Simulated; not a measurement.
The cell of Zr₃B is invented: random cell by space group and Wyckoff sites (I4/mmm, No. 139). Lengths were set from tabulated atomic sizes, so they are only a guess.

```yaml
crystal:
  lattice:
    - [-2.28537, 2.28537, 2.90911]
    - [2.28537, -2.28537, 2.90911]
    - [2.28537, 2.28537, -2.90911]
  atoms:
    - { symbol: Zr, position: [0.50000, 0.00000, 0.50000] }
    - { symbol: Zr, position: [0.00000, 0.50000, 0.50000] }
    - { symbol: Zr, position: [0.00000, 0.00000, 0.00000] }
    - { symbol: B, position: [0.50000, 0.50000, 0.00000] }
```

Computed with DFT PBE, scalar-relativistic, plane waves, PAW. Cutoff 420 eV, Gaussian smearing, Γ-centred meshes. Cell and atoms relax first on a coarse mesh and then on a finer one. In between, the cell is made exact in the group found at 0.06 Å. In metals the finer mesh still leaves noise of several meV/atom or more. The steps can't lower the symmetry of their start. No spin polarisation in the relaxation; trial moments died out in a coarse test.

A guess keeps its type if space group and coordination stay and the shape of the cell changes little (axis ratios within about 15 %, angles within 6°); the volume may change.

Problem. Does this structure survive the relaxation?

Solution. It doesn't keep its type. The symmetry goes from I4/mmm (No. 139) to Im-3m (No. 229). The volume per atom grows by 29.8 %, from 15.2 to 19.7 Å³. The shortest distance goes from 2.29 Å (Zr–B and Zr–Zr) to 2.70 Å (Zr–B and Zr–Zr). Counting neighbours within 15 % of an atom's shortest distance, the start has B 4, Zr 4 and the end B 6, Zr 6. In detail, at the end Zr has 2 B at 2.70 Å, 4 Zr at 2.70 Å, 4 B at 3.82 Å and 8 Zr at 3.82 Å; B is surrounded by 6 Zr at 2.70 Å.

```xyz
4
Lattice="-2.7015 2.7015 2.7015 2.7015 -2.7015 2.7015 2.7015 2.7015 -2.7015" Properties=species:S:1:pos:R:3 pbc="T T T"
Zr    2.7015    0.0000    0.0000
Zr    0.0000    2.7015    0.0000
Zr    0.0000    0.0000    2.7015
B     0.0000    0.0000    0.0000
```

Formation energies are uncorrected and refer to the elements' standard structures at the same level.

Problem. At what energy does it end?

Solution. +0.83 eV/atom. It can't be a ground state, since the elements alone are lower.

The last run used a 12×12×12 mesh for its 4-atom cell and Gaussian smearing of 0.10 eV. A structure relaxed within its symmetry needn't be a true minimum. Another cell of Zr3B relaxed alike, in Pm-3m, lies 0.61 eV/atom lower, so this cell isn't the stable form at this level.

Wall-clock times with 4 atoms in the input, where recorded: PBE single point (2 runs), 1.9 to 3 s each; PBE cell relaxation (3 runs), 19 to 25 s each. They ran on one thread of Intel Xeon Platinum 8488C (Sapphire Rapids). Launch command: `dft run input.yaml --threads 1 --pin off --max-ram 2560MiB --backend cpu --events-out ev --progress --plain --runs-dir out`. The times give a sense of scale, and aren't a controlled comparison. The hosts were shared with other jobs. The program was a development build.
